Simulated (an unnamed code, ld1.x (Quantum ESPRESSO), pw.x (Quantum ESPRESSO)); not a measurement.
**Equation-of-state test of one ultrasoft potential (Ru (Z = 44))**

- Element: Ru (Z = 44)
- Generator: ld1.x (Quantum ESPRESSO) 7.5
- Type: ultrasoft
- Functional: PBEsol
- Relativity: scalar-relativistic
- Frozen core: [Ar] 3d10
- Valence charge: 16
- Reference configuration: 4s2 4p6 4d7 5s1 5p0
- Partial waves: 4s (bound): rcut 1.80, rcutus 2.10 bohr; 5s (bound): rcut 1.80, rcutus 2.10 bohr; 4p (bound): rcut 1.80, rcutus 2.10 bohr; 5p (bound, empty): rcut 1.80, rcutus 2.10 bohr; 4d (bound): rcut 1.60, rcutus 3.28 bohr; 4d channel at 0.65 Ry: rcut 1.60, rcutus 3.28 bohr
- Local potential: all-electron potential smoothed inside 2.00 bohr (lloc = -2)
- Core correction: none
- Augmentation charge: PSQ, inside the norm-conserving radii

Crystal test: bcc Ru in pw.x 7.5, no spin, 15³ k-points, Fermi–Dirac smearing 0.01 Ry, cutoffs 45/360 Ry. The reference is all-electron LAPW (unnamed code) with the same functional, mesh and smearing; V0 and B0 come from Birch–Murnaghan fits to the pressures at five volumes. Errors are pseudo minus all-electron; Δ is the rms difference of the E(V) curves that follow from these fits, minima aligned, over ±6 % about the mean V0. Mesh and smearing are coarse, so the numbers serve the comparison and aren't converged zero-temperature values; the lattice is a test structure that the element need not adopt.

All-electron: a0 = 3.021 Å (V0 = 13.79 Å³/atom), B0 = 307.4 GPa.

**Question.** How far does the potential miss the all-electron equation of state?

**Answer.** mean pressure error (GPa): +10.00; a0 (Å): 3.052; a0 error (%): +1.01; B0 error (%): -1.6; Δ (meV/atom): 28.4. The largest radius (3.28 bohr) exceeds half the bond length (2.47 bohr), so the spheres overlap, which is one possible source of error among others. This is a poor potential for the solid. Atomic configuration tests: test run stopped at test 1 of 7 (negative rho).

```json
{"V (Å³/atom)": "13.080", "P all-electron (GPa)": "18.34", "P pseudo (GPa)": "30.58"}
{"V (Å³/atom)": "13.424", "P all-electron (GPa)": "8.71", "P pseudo (GPa)": "19.72"}
{"V (Å³/atom)": "13.768", "P all-electron (GPa)": "0.38", "P pseudo (GPa)": "10.27"}
{"V (Å³/atom)": "14.112", "P all-electron (GPa)": "-6.82", "P pseudo (GPa)": "2.05"}
{"V (Å³/atom)": "14.456", "P all-electron (GPa)": "-13.03", "P pseudo (GPa)": "-5.02"}
```

**Question.** At the middle volume, how do free energy and pressure move when the wave cutoff is lowered (ecutrho held at 360 Ry)?

**Answer.**

```json
{"cutoff (Ry)": "20", "shift of F (meV/atom)": "+1332.4", "shift of P (GPa)": "-13.52"}
{"cutoff (Ry)": "27", "shift of F (meV/atom)": "+166.3", "shift of P (GPa)": "-10.40"}
{"cutoff (Ry)": "36", "shift of F (meV/atom)": "+17.3", "shift of P (GPa)": "+0.66"}
```

The run at the middle volume (120 k-points, 20 iterations) took about 34 s on one core of a shared host (Neoverse-V2, 96 threads, 742 GiB, load 75).
